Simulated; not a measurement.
## Hf/AlN/Zr: conductance against the thickness of the layer

Wanted: T(E), the conductance and its decay constant for Hf/AlN/Zr. The lower electrode is Hf hcp(0001), the upper one Zr hcp(0001); the barrier is AlN zinc blende(111) (whole bilayers). In the first transport cell, after relaxation, the nearest pair of electrode and barrier is Hf–N at 2.10 Å, along the normal, at the lower face and Zr–Al at 3.28 Å, at a slant, at the upper one. All share a net of side 3.2 Å, which strains the lower electrode by +0.0 %, the upper one by -0.9 % and the barrier by +2.9 %, against typed lattice constants near PBE's. The first steps treat the bulk electrodes alone.

Calculated with an electronic-structure code; PBE DFT, plane waves, PAW files, in the first sound run; inputs show where later runs differ.

## (1) The starting structure

The structure is hexagonal, space group P6_3/mmc (No. 194). The conventional cell has a = 3.200 Å, b = 3.200 Å, c = 5.050 Å, α = 90.00°, β = 90.00°, γ = 120.00°. Hf has 12 Hf at 3.13 to 3.20 Å nearest.

As a file:

```cif
data_structure
_symmetry_space_group_name_H-M 'P6_3/mmc'
_symmetry_Int_Tables_number 194
_cell_length_a 3.2000
_cell_length_b 3.2000
_cell_length_c 5.0500
_cell_angle_alpha 90.000
_cell_angle_beta 90.000
_cell_angle_gamma 120.000
_cell_volume 44.78
loop_
_atom_site_label
_atom_site_type_symbol
_atom_site_symmetry_multiplicity
_atom_site_Wyckoff_symbol
_atom_site_fract_x
_atom_site_fract_y
_atom_site_fract_z
_atom_site_occupancy
Hf1 Hf 2 d 0.33333 0.66667 0.75000 1
```

## (2) Layer spacing of the electrode, electrode Hf hcp(0001)

The electrode is held to the junction's net and relaxed along the normal; its spacing is used for the ideal lead layers.

The input, input.yaml:

```yaml
crystal:
  lattice:
    - [3.2, 0.0, 0.0]
    - [-1.6, 2.7712812921, 0.0]
    - [0.0, 0.0, 5.05]
  atoms:
    - { symbol: Hf, position: [0.0, 0.0, 0.0] }
    - { symbol: Hf, position: [0.3333333333, 0.6666666667, 0.5] }
kpoints:
  mp_grid: { grid: [12, 12, 6] }
scf:
  occupations: { method: fermi_dirac, width: 0.1 }
  max_iter: 150
hamiltonian:
  xc: pbe
relax:
  f_tol: 0.01
  max_steps: 40
  cell: { fix: [a, b, angles] }
```

Command:

```sh
$ dft run input.yaml --threads 4 --pin off --max-ram 10240MiB --backend cpu --events-out ev --progress --plain --runs-dir out
```

Numbers of over 12 decimals in the logs are rounded to 6 here.

What it wrote:

```text
Engine: dft, aarch64-unknown-linux-gnu
Pseudopotentials: kind: paw
Pseudopotential: Hf, paw, valence charge 26, recommended cutoff 420 eV (normal), Hf.paw
Functional definition: PBE
  parameter kappa = 0.804
  parameter beta = 0.066725
  exchange = pbe_x(kappa = kappa, mu = beta*pi^2/3)
  correlation = pbe_c(beta = beta)
Crystal: 2 atoms, lattice volume = 44.784 Å³
Basis set: ecut = 420 eV, 881 PW (Γ), exchange–correlation on 48×48×72 points (8 copies of the dense FFT grid, shifted against one another)
Bands: 32, of which v1, the nominal top of the filled ones, is band 26 counted from 1 (25 counted from 0)
Symmetry: 24 space group operations
Space group: P63/mmc (ITA 194), of the structure as read, at distance tolerance 3.6e-5 Å
k-points: 76 of 864
Non-local potential: Hf, projectors of the file, l = 0: 3, l = 1: 2, l = 2: 2, l = 3: 3
PAW form: soft (Blöchl's): semilocal exchange-correlation on the pseudo side does not see the compensation charge
PAW one-centre angular grid: Hf, 590 points (default); XC on 64 Gauss nodes
Initial density: superposition of atomic densities (neutral atoms: chi_scale 0, normalization atom), corrected by the library's trained network
Initial wavefunctions: pseudopotential atomic-orbital guess
Functional: x = pbe(κ = 0.804, μ = 0.219515), c = pbe(β = 0.066725)
SCF iter   1: F=—  HF=-31442.749133 eV  |F-HF|=—  |Δ(HF+E_count)|=         —  Δρ=2.87e-3  dr2=1.78e-3  ethr=1.77e-3  ⟨swp⟩=4.4  Hψ=7972  notcnv=0
preconditioner: auto → Kerker (q_TF=auto, 2.797 Å⁻¹)  [metal: Δε(μ)=0.018 eV  Ē_g=17.571 eV  σ=0.100 eV  W_gap=0.04  n_scr=22 (ndim 8)  ℏωp=38.4 eV  f_vac=0.000  D(μ)=1.67/eV (n_scr^D=22)]
SCF iter   2: F=—  HF=-31442.749448 eV  |F-HF|=—  |Δ(HF+E_count)|=   3.15e-4  Δρ=1.81e-3  dr2=7.81e-4  ethr=3.42e-6  ⟨swp⟩=2.5  Hψ=4708  notcnv=0
SCF iter   3: F=—  HF=-31442.749669 eV  |F-HF|=—  |Δ(HF+E_count)|=   2.21e-4  Δρ=2.84e-4  dr2=3.23e-5  ethr=1.50e-6  ⟨swp⟩=3.0  Hψ=4403  notcnv=0
SCF iter   4: F=—  HF=-31442.749681 eV  |F-HF|=—  |Δ(HF+E_count)|=   1.18e-5  Δρ=1.54e-4  dr2=5.83e-6  ethr=6.21e-8  ⟨swp⟩=2.0  Hψ=4426  notcnv=0
SCF iter   5: F=—  HF=-31442.749679 eV  |F-HF|=—  |Δ(HF+E_count)|=   1.84e-6  Δρ=5.31e-5  dr2=6.90e-7  ethr=1.12e-8  ⟨swp⟩=2.1  Hψ=3829  notcnv=0
SCF iter   6: F=-31442.749679 eV  HF=-31442.749679 eV  |F-HF|=1.10e-8  |Δ(HF+E_count)|=   4.38e-7  Δρ=1.28e-5  dr2=3.77e-8  ethr=1.92e-10  ⟨swp⟩=5.3  Hψ=10578  notcnv=0
SCF 1 converged in 6 iterations: F = -31442.749679 eV  dr2 = 3.77e-8
  greatest PAW one-centre occupation: 0.998 electrons in one spin orbital (limit 2), on the Hf atom at site 1 (counted from 0), in its partial waves of l = 0
relax step   1: F+E_penalty+E_count = -31442.74967924 eV  Δ(F+E_penalty+E_count) = +0.000e0 eV  max|allowed force component| = 9.252e-17 eV/Å  Δτ_max = 0.0000 Å  P = +0.786 GPa  Ω = 44.784 Å³  fix = [a, b, alpha, beta, gamma]  reactions: a +0.630, b +0.630 GPa  (6 SCF iters, dr2 threshold 1.00e-7 eV, accepted)
Crystal: 2 atoms, lattice volume = 45.238 Å³
Initial density: handed on by an earlier stage of this run
Initial wavefunctions: those handed on with the density
iter 1 solved again at ethr=5.20e-8 eV; its pass at ethr=3.10e-3 eV (dr2=2.70e-5 eV) is discarded
SCF iter   1: F=—  HF=-31442.749828 eV  |F-HF|=—  |Δ(HF+E_count)|=         —  Δρ=4.53e-4  dr2=4.17e-5  ethr=5.20e-8  ⟨swp⟩=3.0  Hψ=13024  notcnv=0
preconditioner: auto → Kerker (q_TF=auto, 2.792 Å⁻¹)  [metal: Δε(μ)=0.026 eV  Ē_g=17.573 eV  σ=0.100 eV  W_gap=0.07  n_scr=22 (ndim 8)  ℏωp=38.2 eV  f_vac=0.000  D(μ)=1.68/eV (n_scr^D=22)]
SCF iter   2: F=—  HF=-31442.749853 eV  |F-HF|=—  |Δ(HF+E_count)|=   2.49e-5  Δρ=2.52e-4  dr2=1.63e-5  ethr=5.20e-8  ⟨swp⟩=2.0  Hψ=4368  notcnv=0
SCF iter   3: F=—  HF=-31442.749853 eV  |F-HF|=—  |Δ(HF+E_count)|=   7.51e-8  Δρ=9.55e-5  dr2=3.56e-6  ethr=3.13e-8  ⟨swp⟩=2.0  Hψ=3616  notcnv=0
SCF iter   4: F=—  HF=-31442.749852 eV  |F-HF|=—  |Δ(HF+E_count)|=   1.29e-6  Δρ=4.03e-5  dr2=5.27e-7  ethr=6.84e-9  ⟨swp⟩=2.0  Hψ=4415  notcnv=0
SCF iter   5: F=-31442.749851 eV  HF=-31442.749851 eV  |F-HF|=2.09e-8  |Δ(HF+E_count)|=   2.31e-7  Δρ=6.72e-6  dr2=1.98e-8  ethr=3.85e-10  ⟨swp⟩=4.6  Hψ=9302  notcnv=0
SCF 2 converged in 5 iterations: F = -31442.749851 eV  dr2 = 1.98e-8
relax step   2: F+E_penalty+E_count = -31442.74985133 eV  Δ(F+E_penalty+E_count) = -1.721e-4 eV  max|allowed force component| = 3.024e-16 eV/Å  Δτ_max = 0.0000 Å  P = -0.328 GPa  Ω = 45.238 Å³  energy of the carried Pulay correction = -1.263e-4 eV  fix = [a, b, alpha, beta, gamma]  reactions: a -0.056, b -0.056 GPa  (5 SCF iters, dr2 threshold 2.00e-7 eV, accepted)
Crystal: 2 atoms, lattice volume = 45.037 Å³
iter 1 solved again at ethr=7.84e-9 eV; its pass at ethr=3.10e-3 eV (dr2=4.08e-6 eV) is discarded
SCF iter   1: F=—  HF=-31442.750436 eV  |F-HF|=—  |Δ(HF+E_count)|=         —  Δρ=2.01e-4  dr2=8.14e-6  ethr=7.84e-9  ⟨swp⟩=3.1  Hψ=12939  notcnv=0
preconditioner: auto → Kerker (q_TF=auto, 2.794 Å⁻¹)  [metal: Δε(μ)=0.005 eV  Ē_g=17.571 eV  σ=0.100 eV  W_gap=0.01  n_scr=22 (ndim 8)  ℏωp=38.3 eV  f_vac=0.000  D(μ)=1.68/eV (n_scr^D=22)]
SCF iter   2: F=—  HF=-31442.750464 eV  |F-HF|=—  |Δ(HF+E_count)|=   2.85e-5  Δρ=1.13e-4  dr2=3.21e-6  ethr=7.84e-9  ⟨swp⟩=2.0  Hψ=4403  notcnv=0
SCF iter   3: F=—  HF=-31442.750465 eV  |F-HF|=—  |Δ(HF+E_count)|=   1.00e-7  Δρ=4.41e-5  dr2=7.31e-7  ethr=6.17e-9  ⟨swp⟩=2.0  Hψ=3580  notcnv=0
SCF iter   4: F=-31442.750464 eV  HF=-31442.750464 eV  |F-HF|=7.20e-8  |Δ(HF+E_count)|=   2.14e-7  Δρ=1.82e-5  dr2=1.01e-7  ethr=3.85e-10  ⟨swp⟩=3.3  Hψ=10914  notcnv=0
SCF 3 converged in 4 iterations: F = -31442.750464 eV  dr2 = 1.01e-7
relax step   3: F+E_penalty+E_count = -31442.75046423 eV  Δ(F+E_penalty+E_count) = -6.129e-4 eV  max|allowed force component| = 3.140e-16 eV/Å  Δτ_max = 0.0000 Å  P = +0.157 GPa  Ω = 45.037 Å³  energy of the carried Pulay correction = -7.058e-5 eV  fix = [a, b, alpha, beta, gamma]  reactions: a +0.242, b +0.242 GPa  (4 SCF iters, dr2 threshold 2.00e-7 eV, accepted)
Initial wavefunctions: pseudopotential atomic-orbital guess (no wavefunctions were taken with the density)
iter 1 solved again at ethr=3.30e-9 eV; its pass at ethr=3.10e-3 eV (dr2=1.72e-6 eV) is discarded
SCF iter   1: F=—  HF=-31442.750504 eV  |F-HF|=—  |Δ(HF+E_count)|=         —  Δρ=1.98e-5  dr2=1.04e-7  ethr=3.30e-9  ⟨swp⟩=4.1  Hψ=16651  notcnv=0
preconditioner: auto → Kerker (q_TF=auto, 2.794 Å⁻¹)  [metal: Δε(μ)=0.005 eV  Ē_g=17.574 eV  σ=0.100 eV  W_gap=0.01  n_scr=22 (ndim 8)  ℏωp=38.3 eV  f_vac=0.000  D(μ)=1.68/eV (n_scr^D=22)]
SCF iter   2: F=—  HF=-31442.750534 eV  |F-HF|=—  |Δ(HF+E_count)|=   2.99e-5  Δρ=1.29e-5  dr2=5.53e-8  ethr=1.99e-10  ⟨swp⟩=2.1  Hψ=3772  notcnv=0
SCF iter   3: F=—  HF=-31442.750534 eV  |F-HF|=—  |Δ(HF+E_count)|=   9.21e-9  Δρ=4.68e-6  dr2=9.92e-9  ethr=1.06e-10  ⟨swp⟩=2.0  Hψ=4414  notcnv=0
SCF iter   4: F=—  HF=-31442.750534 eV  |F-HF|=—  |Δ(HF+E_count)|=   1.68e-9  Δρ=1.97e-6  dr2=1.82e-9  ethr=1.91e-11  ⟨swp⟩=2.0  Hψ=4404  notcnv=0
SCF iter   5: F=—  HF=-31442.750534 eV  |F-HF|=—  |Δ(HF+E_count)|=  3.67e-10  Δρ=4.01e-7  dr2=1.03e-10  ethr=3.51e-12  ⟨swp⟩=2.1  Hψ=3846  notcnv=0
SCF iter   6: F=-31442.750534 eV  HF=-31442.750534 eV  |F-HF|=7.28e-12  |Δ(HF+E_count)|=  1.46e-11  Δρ=1.01e-7  dr2=5.14e-12  ethr=1.00e-12  ⟨swp⟩=6.6  Hψ=12253  notcnv=0
SCF 4 converged in 6 iterations: F = -31442.750534 eV  dr2 = 5.14e-12
relax step   4: F+E_penalty+E_count = -31442.75053402 eV  Δ(F+E_penalty+E_count) = -6.979e-5 eV  max|allowed force component| = 3.140e-16 eV/Å  Δτ_max = 0.0000 Å  P = +0.158 GPa  Ω = 45.037 Å³  fix = [a, b, alpha, beta, gamma]  reactions: a +0.242, b +0.242 GPa  stress off target by 1.15e-2 GPa on what of the cell is left free  SCF on the basis re-selected at this cell (its energy is not comparable with the rows above)  (6 SCF iters)
basis re-selected at this cell: Δ(F+E_penalty+E_count) = -6.979e-5 eV, ΔP = +0.000 GPa vs the last step (what re-selecting the basis moved, of the pressure what is left beyond the Pulay correction that the steps carried, after the strain that the cell walked since its last selection, with what the two solves' SCF thresholds leave and, on support functions, any second-order correction that the steps lacked; it is no m [...]
SCF converged after 6 iterations
Free energy (F): -31442.750534 eV
Harris-Foulkes:  -31442.750534 eV  (|F-HF|=7.28e-12)
Internal energy: -31442.693174 eV  (E = F + TS)
E sigma→0 (E₀):  -31442.721854 eV
Entropy (-TS):   -0.057360 eV (-28.680 meV/atom)
Fermi energy:    19.748150 eV
--- Per-component energies (eV) ---
  E_band       = 64.522439
  E_kinetic    = 848.030164
  E_local      = -10177.103740  (includes V_loc(G=0)·N_el)
  E_nonlocal   = -2488.740520
  E_hartree    = 4785.324375
  E_xc         = -600.155202
  E_vxc        = -532.288774  (∫ρ·V_xc dr)
  E_paw        = -13855.542148  (= ΣΔE_a)
  E_vpaw       = 2843.976459  (= ΣTr[D̂ρ^β])
  E_aug_tail   = -0.000002  (compensation charges beyond the density's cutoff)
  E_ewald      = -9954.506100
  E_smearing   = -0.057360  (= −TS)
  E_closure    = -0.000000  (closes the sum)
  Σ components = -31442.750534   (vs F -31442.750534, Δ=0.00e0)
--- Forces (eV/Å), atoms counted from 1 ---
  atom   1  Hf     0.00000000     0.00000000    -0.00000000
  atom   2  Hf     0.00000000    -0.00000000     0.00000000
  max |Σ_I F_I| component: 5.55e-17 eV/Å
--- Stress (GPa, compression-positive) ---
        0.242499       0.000000       0.000000
        0.000000       0.242499       0.000000
        0.000000       0.000000      -0.011534
  P = ⅓ Tr σ = 0.1578 GPa (1.578 kbar)
--- Relaxed structure (3 steps of the walk, 3 accepted, 1 SCFs on fresh bases) ---
  F+E_penalty+E_count = -31442.75053402 eV   max|allowed force component| = 3.140e-16 eV/Å   (the final SCF, on the basis selected at the relaxed cell)
  cell:  # Å, volume = 45.0373 Å³
    - [3.200000, 0, 0]
    - [-1.600000, 2.771281, 0]
    - [0, 0, 5.078579]
  atoms:
    - { symbol: Hf, position: [9.251858539620026e-18, -5.0885221963063406e-17, 0] }
    - { symbol: Hf, position: [0.333333, 0.666667, 0.500000] }
```

Wall time 6.3 s (4 threads of Arm Neoverse V1, shared host); peak memory 0.47 GiB; 21 s of CPU time.

The steps of the relaxation:

| step | energy less that of the first step (eV) | largest force component (eV/Å) | pressure (GPa) | volume (Å³) |
| --- | --- | --- | --- | --- |
| 1 | 0.0000 | 0.0000 | 0.79 | 44.78 |
| 2 | -0.0002 | 0.0000 | -0.33 | 45.24 |
| 3 | -0.0008 | 0.0000 | 0.16 | 45.04 |
| 4* | -0.0009 | 0.0000 | 0.16 | 45.04 |

Relaxation steps marked * repeat the geometry before them on a plane-wave basis chosen anew for their cell, so energy and pressure can jump there.

The run keeps the 24 symmetry operations that it works with, so distortions that break them were not tested.

| conventional cell, symmetrised | before | after | change |
| --- | --- | --- | --- |
| a (Å) | 3.200 | 3.200 | -0.0 % |
| b (Å) | 3.200 | 3.200 | -0.0 % |
| c (Å) | 5.050 | 5.079 | +0.6 % |
| volume (Å³/atom) | 22.39 | 22.52 | +0.6 % |

The relaxed structure:

```xyz
2
Lattice="3.2000 0.0000 0.0000 -1.6000 2.7713 0.0000 0.0000 0.0000 5.0786" Properties=species:S:1:pos:R:3 pbc="T T T"
Hf    0.0000    0.0000    0.0000
Hf    0.0000    1.8475    2.5393
```

Numbers from this step:

```
free energy  : -31442.7505 eV
Fermi energy : 19.75 eV
pressure     : 0.1578 GPa
```

The cell grew by 0.6 % in volume.

## (3) Layer spacing of the electrode, electrode Zr hcp(0001)

System of this step: Zr. It takes space group P6_3/mmc (No. 194, hexagonal). The conventional cell has a = 3.200 Å, b = 3.200 Å, c = 5.204 Å, α = 90.00°, β = 90.00°, γ = 120.00°. Zr has 12 Zr at 3.19 to 3.20 Å nearest.

The electrode is held to the junction's net and relaxed along the normal; its spacing is used for the ideal lead layers.

input.yaml, the sections that differ from step 2:

```yaml
crystal:
  lattice:
    - [3.2, 0.0, 0.0]
    - [-1.6, 2.7712812921, 0.0]
    - [0.0, 0.0, 5.2036130031]
  atoms:
    - { symbol: Zr, position: [0.0, 0.0, 0.0] }
    - { symbol: Zr, position: [0.3333333333, 0.6666666667, 0.5] }
# kpoints, scf, hamiltonian, relax: as in step 2
```

What it wrote:

```text
[...]
Crystal: 2 atoms, lattice volume = 46.146 Å³
Basis set: ecut = 420 eV, 917 PW (Γ), exchange–correlation on 48×48×72 points (8 copies of the dense FFT grid, shifted against one another)
Bands: 16, of which v1, the nominal top of the filled ones, is band 12 counted from 1 (11 counted from 0)
Symmetry: 24 space group operations
[...]
k-points: 76 of 864
[...]
SCF iter   1: F=—  HF=-8367.700455 eV  |F-HF|=—  |Δ(HF+E_count)|=         —  Δρ=2.64e-3  dr2=1.09e-3  ethr=1.77e-3  ⟨swp⟩=4.8  Hψ=5159  notcnv=0
[...]
SCF iter   6: F=-8367.700164 eV  HF=-8367.700164 eV  |F-HF|=1.12e-9  |Δ(HF+E_count)|=   4.65e-9  Δρ=3.61e-6  dr2=3.66e-9  ethr=2.99e-10  ⟨swp⟩=2.0  Hψ=4535  notcnv=0
SCF 1 converged in 6 iterations: F = -8367.700164 eV  dr2 = 3.66e-9
[...]
relax step   1: F+E_penalty+E_count = -8367.70016426 eV  Δ(F+E_penalty+E_count) = +0.000e0 eV  max|allowed force component| = 6.476e-17 eV/Å  Δτ_max = 0.0000 Å  P = +1.313 GPa  Ω = 46.146 Å³  fix = [a, b, alpha, beta, gamma]  reactions: a +1.742, b +1.742 GPa  (6 SCF iters, dr2 threshold 1.00e-7 eV, accepted)
Crystal: 2 atoms, lattice volume = 46.344 Å³
[...]
SCF iter   3: F=-8367.700272 eV  HF=-8367.700272 eV  |F-HF|=8.48e-9  |Δ(HF+E_count)|=   1.21e-6  Δρ=1.28e-5  dr2=6.75e-8  ethr=8.33e-10  ⟨swp⟩=3.0  Hψ=4763  notcnv=0
SCF 2 converged in 3 iterations: F = -8367.700272 eV  dr2 = 6.75e-8
relax step   2: F+E_penalty+E_count = -8367.70027229 eV  Δ(F+E_penalty+E_count) = -1.080e-4 eV  max|allowed force component| = 1.503e-17 eV/Å  Δτ_max = 0.0000 Å  P = +0.881 GPa  Ω = 46.344 Å³  energy of the carried Pulay correction = -2.343e-5 eV  fix = [a, b, alpha, beta, gamma]  reactions: a +1.441, b +1.441 GPa  (3 SCF iters, dr2 threshold 2.00e-7 eV, accepted)
Crystal: 2 atoms, lattice volume = 46.276 Å³
[...]
SCF iter   3: F=-8367.700332 eV  HF=-8367.700332 eV  |F-HF|=1.28e-9  |Δ(HF+E_count)|=   8.27e-8  Δρ=3.74e-6  dr2=6.06e-9  ethr=6.00e-10  ⟨swp⟩=3.0  Hψ=4181  notcnv=0
SCF 3 converged in 3 iterations: F = -8367.700332 eV  dr2 = 6.06e-9
relax step   3: F+E_penalty+E_count = -8367.70033222 eV  Δ(F+E_penalty+E_count) = -5.993e-5 eV  max|allowed force component| = 9.194e-17 eV/Å  Δτ_max = 0.0000 Å  P = +1.029 GPa  Ω = 46.276 Å³  energy of the carried Pulay correction = -1.537e-5 eV  fix = [a, b, alpha, beta, gamma]  reactions: a +1.544, b +1.544 GPa  (3 SCF iters, dr2 threshold 1.44e-7 eV, accepted)
[...]
SCF iter   4: F=-8367.700347 eV  HF=-8367.700347 eV  |F-HF|=9.09e-12  |Δ(HF+E_count)|=  1.75e-10  Δρ=1.54e-7  dr2=2.45e-12  ethr=1.00e-12  ⟨swp⟩=5.0  Hψ=4856  notcnv=0
SCF 4 converged in 4 iterations: F = -8367.700347 eV  dr2 = 2.45e-12
relax step   4: F+E_penalty+E_count = -8367.70034699 eV  Δ(F+E_penalty+E_count) = -1.477e-5 eV  max|allowed force component| = 8.327e-17 eV/Å  Δτ_max = 0.0000 Å  P = +1.029 GPa  Ω = 46.276 Å³  fix = [a, b, alpha, beta, gamma]  reactions: a +1.544, b +1.544 GPa  stress off target by 2.10e-3 GPa on what of the cell is left free  SCF on the basis re-selected at this cell (its energy is not comparable with the rows above)  (4 SCF iters)
[...]
SCF converged after 4 iterations
Free energy (F): -8367.700347 eV
[...]
Internal energy: -8367.626707 eV  (E = F + TS)
E sigma→0 (E₀):  -8367.663527 eV
Entropy (-TS):   -0.073640 eV (-36.820 meV/atom)
Fermi energy:    14.070638 eV
[...]
--- Stress (GPa, compression-positive) ---
        1.544299       0.000000      -0.000000
        0.000000       1.544299      -0.000000
       -0.000000      -0.000000      -0.002103
  P = ⅓ Tr σ = 1.0288 GPa (10.288 kbar)
--- Band table (eV; the first three rows and the last of 76) ---
  k-point 0: bands = [... 8 lower, 8.4466, 11.0488, 14.9236, 15.0093, 15.0093, 15.1163, 15.6541, 15.6541]
  k-point 1: bands = [... 8 lower, 8.6710, 11.0163, 14.7387, 14.7603, 14.9265, 14.9265, 15.5085, 15.5085]
  k-point 2: bands = [... 8 lower, 9.2883, 10.7691, 14.1483, 14.3749, 14.8587, 14.8587, 15.2071, 15.2071]
  k-point 75: bands = [... 8 lower, 12.6700, 12.6700, 12.8473, 12.8473, 14.0833, 14.0833, 16.1029, 16.1029]
--- Relaxed structure (3 steps of the walk, 3 accepted, 1 SCFs on fresh bases) ---
[...]
cell:  # Å, volume = 46.2760 Å³
    - [3.200000, 0, 0.0]
    - [-1.600000, 2.771281, 0.0]
    - [0.0, 0.0, 5.218253]
  atoms:
    - { symbol: Zr, position: [9.251858539620032e-18, -5.0885221963063393e-17, 0.0] }
    - { symbol: Zr, position: [0.333333, 0.666667, 0.5] }
```

Wall time 3 s (4 threads); peak memory 0.41 GiB; 11 s of CPU time.

The steps of the relaxation:

| step | energy less that of the first step (eV) | largest force component (eV/Å) | pressure (GPa) | volume (Å³) |
| --- | --- | --- | --- | --- |
| 1 | 0.0000 | 0.0000 | 1.31 | 46.15 |
| 2 | -0.0001 | 0.0000 | 0.88 | 46.34 |
| 3 | -0.0002 | 0.0000 | 1.03 | 46.28 |
| 4* | -0.0002 | 0.0000 | 1.03 | 46.28 |

Relaxation steps marked * repeat the geometry before them on a plane-wave basis chosen anew for their cell, so energy and pressure can jump there.

Forces are held to the 24 operations that the run works with; a distortion that breaks them can't arise in this run.

| conventional cell, symmetrised | before | after | change |
| --- | --- | --- | --- |
| a (Å) | 3.200 | 3.200 | -0.0 % |
| b (Å) | 3.200 | 3.200 | -0.0 % |
| c (Å) | 5.204 | 5.218 | +0.3 % |
| volume (Å³/atom) | 23.07 | 23.14 | +0.3 % |

Final coordinates:

```
Zr
1.0
     3.20000    0.00000    0.00000
    -1.60000    2.77128    0.00000
     0.00000    0.00000    5.21825
Zr
2
Direct
  0.00000 0.00000 0.00000
  0.33333 0.66667 0.50000
```

Numbers from this step:

- free energy: -8367.7003 eV
- Fermi energy: 14.07 eV
- pressure: 1.029 GPa

(Continued in part 2 of 6.)

[Logs are printed without paths, hosts, clocks, repeated set-up lines and the standing remarks that a program may print on its own settings, such as how far it seeks lower states.]

[Hosts, paths, dates, database ids (printed as entryN), source tags and the programs' standing remarks are cut or masked in the printed files.]
